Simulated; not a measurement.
An input:

```yaml
crystal:
  lattice:
    - [-2.9395553233, 2.9403949931, 1.2042735381]
    - [2.9403949931, -2.9395553233, 1.2042735381]
    - [1.5207072161, 1.5207072161, -1.2027356813]
  atoms:
    - { symbol: Fe, position: [0.0001084368, 0.9998915632, 1.0], spin: 1.258 }
    - { symbol: Fe, position: [0.7498915632, 0.2501084368, 0.5], spin: -1.258 }
hamiltonian:
  xc: pbe
  pseudopotentials:
    kind: paw
    paw:
      Fe: "pseudopotentials/Fe.paw"
basis:
  ecutwfc: 420
  fft_grid_basis: typed
kpoints:
  mp_grid: { grid: [17, 17, 16], shift: [0, 0, 0] }
magnetization:
  spin_polarized: true
scf:
  occupations: { method: fermi_dirac, width: 0.05 }
  lower_state_search: "off"
output:
  stress: true
```

and its output:

```
Engine: dft, x86_64-unknown-linux-gnu
Pseudopotentials: kind: paw
Pseudopotential: Fe, paw, valence charge 16, recommended cutoff 420 eV (normal) 
Functional definition: PBE
  parameter kappa = 0.804
  parameter beta = 0.06672455060314922
  exchange = pbe_x(kappa = kappa, mu = beta*pi^2/3)
  correlation = pbe_c(beta = beta)
Crystal: 2 atoms, lattice volume = 21.542 Å³
Basis set: ecut = 420 eV, 411 PW (Γ)
Bands: 22, of which v1, the nominal top of the filled ones, is band 16 counted from 1 (15 counted from 0)
Symmetry: 2 space group operations
Space group: C2 (ITA 5), of the structure as read, at distance tolerance 2.8e-5 Å
Magnetic group: BNS 15.88 (UNI 95), of the structure as read, at distance tolerance 2.8e-5 Å
k-points: 1233 of 4624 (time reversal used)
Non-local potential: Fe, projectors of the file, l = 0: 3, l = 1: 2, l = 2: 3, l = 3: 1
PAW form: soft (Blöchl's): semilocal exchange-correlation on the pseudo side does not see the compensation charge
PAW one-centre angular grid: Fe, 590 points (default); XC on 64 Gauss nodes
Initial density: superposition of atomic densities (chi_scale 0.1, normalization cell)
Starting moments: Σ|m| = 2.516 μB on 2 of 2 sites
Starting magnetic order: antiferromagnet; an inversion exchanges its spin sublattices: spin-degenerate at every k-point
Initial wavefunctions: pseudopotential atomic-orbital guess
Functional: x = pbe(κ = 0.804, μ = 0.2195149727645171), c = pbe(β = 0.06672455060314922)
SCF iter   1: F=—  HF=-8960.718975 eV  |F-HF|=—  |Δ(HF+E_count)|=         —  Δρ=5.43e-2 (↑5.43e-2 ↓5.43e-2)  dr2=1.34e0  dr2_m=7.13e-2  M=0.000 μB ∫|m|=2.176 μB  β_m=0.30  ethr=3.10e-3  ⟨swp⟩=4.9  Hψ=207579  notcnv=0
SCF iter   2: F=—  HF=-8960.509551 eV  |F-HF|=—  |Δ(HF+E_count)|=   2.09e-1  Δρ=2.41e-2 (↑2.41e-2 ↓2.41e-2)  dr2=2.28e-1  dr2_m=3.32e-2  M=0.000 μB ∫|m|=2.243 μB  β_m=1.00  ethr=3.10e-3  ⟨swp⟩=2.2  Hψ=88658  notcnv=0  defer=152
SCF iter   3: F=—  HF=-8960.457122 eV  |F-HF|=—  |Δ(HF+E_count)|=   5.24e-2  Δρ=7.43e-3 (↑7.43e-3 ↓7.39e-3)  dr2=1.58e-2  dr2_m=5.47e-3  M=-0.000 μB ∫|m|=2.312 μB  β_m=1.00  ethr=7.13e-4  ⟨swp⟩=2.6  Hψ=96110  notcnv=0  defer=152
SCF iter   4: F=—  HF=-8960.443563 eV  |F-HF|=—  |Δ(HF+E_count)|=   1.36e-2  Δρ=3.83e-3 (↑3.00e-3 ↓3.83e-3)  dr2=2.60e-3  dr2_m=1.15e-3  M=0.001 μB ∫|m|=2.347 μB  β_m=1.00  ethr=4.93e-5  ⟨swp⟩=3.1  Hψ=119964  notcnv=0  defer=144
SCF iter   5: F=—  HF=-8960.455812 eV  |F-HF|=—  |Δ(HF+E_count)|=   1.22e-2  Δρ=7.10e-3 (↑7.10e-3 ↓4.50e-3)  dr2=3.39e-2  dr2_m=5.98e-4  M=-0.011 μB ∫|m|=2.370 μB  β_m=0.30  ethr=8.14e-6  ⟨swp⟩=2.5  Hψ=78703  notcnv=0  defer=143
Mixer restart at iter 5: flushing history
spin-set hold released at iteration 5 (site moments contracting): the magnetisation degrees of freedom join the quasi-Newton model from the next iteration; the mixer history was flushed
SCF iter   6: F=—  HF=-8960.528959 eV  |F-HF|=—  |Δ(HF+E_count)|=   7.31e-2  Δρ=4.44e-2 (↑3.96e-2 ↓4.44e-2)  dr2=1.92e0  dr2_m=3.95e-3  M=0.078 μB ∫|m|=2.394 μB  β_m=0.07  ethr=8.14e-6  ⟨swp⟩=2.6  Hψ=114075  notcnv=0  defer=138  recentre
SCF iter   7: F=—  HF=-8960.458693 eV  |F-HF|=—  |Δ(HF+E_count)|=   7.03e-2  Δρ=7.22e-3 (↑7.22e-3 ↓4.38e-3)  dr2=3.42e-2  dr2_m=6.78e-4  M=-0.011 μB ∫|m|=2.374 μB  β_m=0.02  ethr=8.14e-6  ⟨swp⟩=2.1  Hψ=125496  notcnv=0  defer=103
SCF iter   8: F=—  HF=-8960.460406 eV  |F-HF|=—  |Δ(HF+E_count)|=   1.71e-3  Δρ=2.23e-3 (↑2.23e-3 ↓2.19e-3)  dr2=4.88e-4  dr2_m=6.90e-4  M=0.000 μB ∫|m|=2.379 μB  β_m=0.01  ethr=8.14e-6  ⟨swp⟩=1.2  Hψ=56849  notcnv=0  defer=102
SCF iter   9: F=—  HF=-8960.462994 eV  |F-HF|=—  |Δ(HF+E_count)|=   2.59e-3  Δρ=2.24e-3 (↑2.24e-3 ↓2.24e-3)  dr2=3.58e-4  dr2_m=7.81e-4  M=0.000 μB ∫|m|=2.384 μB  β_m=0.05  ethr=1.53e-6  ⟨swp⟩=1.0  Hψ=54151  notcnv=0  defer=102
SCF iter  10: F=—  HF=-8960.470701 eV  |F-HF|=—  |Δ(HF+E_count)|=   7.71e-3  Δρ=2.98e-3 (↑2.98e-3 ↓2.78e-3)  dr2=5.30e-4  dr2_m=1.40e-3  M=-0.001 μB ∫|m|=2.393 μB  β_m=0.24  ethr=1.12e-6  ⟨swp⟩=2.0  Hψ=106342  notcnv=0  defer=102
SCF iter  11: F=—  HF=-8960.474759 eV  |F-HF|=—  |Δ(HF+E_count)|=   4.06e-3  Δρ=2.32e-3 (↑2.26e-3 ↓2.32e-3)  dr2=2.25e-4  dr2_m=9.18e-4  M=0.002 μB ∫|m|=2.437 μB  β_m=0.37  ethr=1.12e-6  ⟨swp⟩=2.0  Hψ=99236  notcnv=0  defer=102
SCF iter  12: F=—  HF=-8960.475170 eV  |F-HF|=—  |Δ(HF+E_count)|=   4.11e-4  Δρ=2.04e-3 (↑1.76e-3 ↓2.04e-3)  dr2=5.50e-5  dr2_m=6.73e-4  M=0.003 μB ∫|m|=2.468 μB  β_m=0.69  ethr=7.04e-7  ⟨swp⟩=2.0  Hψ=88348  notcnv=0  defer=102
SCF iter  13: F=—  HF=-8960.475584 eV  |F-HF|=—  |Δ(HF+E_count)|=   4.14e-4  Δρ=1.52e-3 (↑1.38e-3 ↓1.52e-3)  dr2=5.16e-4  dr2_m=1.97e-4  M=0.003 μB ∫|m|=2.500 μB  β_m=0.66  ethr=1.72e-7  ⟨swp⟩=2.0  Hψ=95835  notcnv=0  defer=102
SCF iter  14: F=—  HF=-8960.475620 eV  |F-HF|=—  |Δ(HF+E_count)|=   3.63e-5  Δρ=9.26e-4 (↑9.26e-4 ↓7.84e-4)  dr2=1.91e-4  dr2_m=7.37e-5  M=0.002 μB ∫|m|=2.534 μB  β_m=0.63  ethr=1.72e-7  ⟨swp⟩=2.0  Hψ=97812  notcnv=0  defer=102
SCF iter  15: F=—  HF=-8960.475622 eV  |F-HF|=—  |Δ(HF+E_count)|=   2.06e-6  Δρ=2.02e-4 (↑1.55e-4 ↓2.02e-4)  dr2=1.94e-6  dr2_m=4.77e-6  M=0.002 μB ∫|m|=2.553 μB  β_m=0.81  ethr=1.72e-7  ⟨swp⟩=2.0  Hψ=87616  notcnv=0  defer=102
SCF iter  16: F=—  HF=-8960.475676 eV  |F-HF|=—  |Δ(HF+E_count)|=   5.34e-5  Δρ=1.13e-3 (↑1.11e-3 ↓1.13e-3)  dr2=1.37e-3  dr2_m=3.08e-6  M=-0.001 μB ∫|m|=2.557 μB  β_m=0.81  ethr=6.05e-9  ⟨swp⟩=2.2  Hψ=96098  notcnv=0  defer=102
SCF iter  17: F=—  HF=-8960.475629 eV  |F-HF|=—  |Δ(HF+E_count)|=   4.61e-5  Δρ=6.74e-5 (↑6.73e-5 ↓6.74e-5)  dr2=3.47e-6  dr2_m=3.06e-7  M=0.001 μB ∫|m|=2.557 μB  β_m=0.89  ethr=6.05e-9  ⟨swp⟩=2.1  Hψ=94212  notcnv=0  defer=102
SCF iter  18: F=—  HF=-8960.475630 eV  |F-HF|=—  |Δ(HF+E_count)|=   4.50e-7  Δρ=3.72e-5 (↑3.72e-5 ↓3.32e-5)  dr2=1.22e-6  dr2_m=7.36e-8  M=0.001 μB ∫|m|=2.557 μB  β_m=0.71  ethr=6.05e-9  ⟨swp⟩=2.0  Hψ=72848  notcnv=0  defer=102
iter 19 did not close the SCF: its close was put off for a magnetic moment that had not settled (scf_convergence_deferred on its scf_iter line)
SCF iter  19: F=-8960.475630 eV  HF=-8960.475630 eV  |F-HF|=4.18e-8  |Δ(HF+E_count)|=   3.20e-7  Δρ=1.99e-5 (↑1.99e-5 ↓1.48e-5)  dr2=6.10e-8  dr2_m=4.69e-8  M=0.001 μB ∫|m|=2.557 μB  β_m=0.80  ethr=3.13e-10  ⟨swp⟩=3.0  Hψ=199501  notcnv=0
iter 20 did not close the SCF: its close was put off for a magnetic moment that had not settled (scf_convergence_deferred on its scf_iter line)
SCF iter  20: F=-8960.475630 eV  HF=-8960.475630 eV  |F-HF|=5.35e-8  |Δ(HF+E_count)|=   1.44e-8  Δρ=1.40e-5 (↑1.32e-5 ↓1.40e-5)  dr2=6.16e-8  dr2_m=2.65e-8  M=0.001 μB ∫|m|=2.557 μB  β_m=0.90  ethr=1.91e-10  ⟨swp⟩=2.3  Hψ=174944  notcnv=0
SCF iter  21: F=-8960.475630 eV  HF=-8960.475630 eV  |F-HF|=1.95e-8  |Δ(HF+E_count)|=   1.14e-8  Δρ=1.15e-5 (↑9.79e-6 ↓1.15e-5)  dr2=2.22e-8  dr2_m=1.34e-8  M=0.000 μB ∫|m|=2.557 μB  ethr=1.91e-10  ⟨swp⟩=2.2  Hψ=169802  notcnv=0
SCF 1 converged in 21 iterations: F = -8960.475630 eV  dr2 = 2.22e-8
SCF converged after 21 iterations
Magnetization: 0.0005 μB (16.0002 up, 15.9998 down)
Absolute magnetization: 2.5571 μB (∫|ρ↑−ρ↓|, with the PAW one-centre terms)
Spin contamination: 0.9281 ħ² per cell (⟨S²⟩ above its minimum at these occupations)
Per-site moments (μB) at R_I (Å): [(1.2359275098025289, 0.9935257896821426), (-1.2354451545972267, 0.9935257896821426)]
Free energy (F): -8960.475630 eV
Harris-Foulkes:  -8960.475630 eV  (|F-HF|=1.95e-8)
Internal energy: -8960.449110 eV  (E = F + TS)
E sigma→0 (E₀):  -8960.462370 eV
Entropy (-TS):   -0.026519 eV (-13.260 meV/atom)
Fermi energy:    19.834506 eV
--- Per-component energies (eV) ---
  E_band       = -389.760209
  E_kinetic    = 706.507798
  E_local      = -4004.263421  (includes V_loc(G=0)·N_el)
  E_nonlocal   = 430.975247
  E_hartree    = 1688.036842
  E_xc         = -237.563743
  E_vxc        = -306.050684  (∫ρ·V_xc dr)
  E_paw        = -2729.232990  (= ΣΔE_a)
  E_vpaw       = -593.002027  (= ΣTr[D̂ρ^β])
  E_aug_tail   = 0.001797  (compensation charges beyond the density's cutoff)
  E_ewald      = -4814.910640
  E_smearing   = -0.026519  (= −TS)
  E_closure    = 0.000000  (closes the sum)
  Σ components = -8960.475630   (vs F -8960.475630, Δ=0.00e0)
--- Stress (GPa, compression-positive) ---
       -0.108043      -0.159891      -0.088735
       -0.159891      -0.108043      -0.088735
       -0.088736      -0.088736       0.612255
  P = ⅓ Tr σ = 0.1321 GPa (1.321 kbar)
```

Launched by

```sh
dft run input.yaml --threads 2 --pin off --max-ram 6144MiB --backend cpu --events-out ev --progress --plain --runs-dir out
```

On 2 threads of Intel(R) Xeon(R) Platinum 8259CL CPU @ 2.50GHz (Skylake/Cascade Lake) (shared host) this took about 170 s of wall time and 320 s of CPU time.
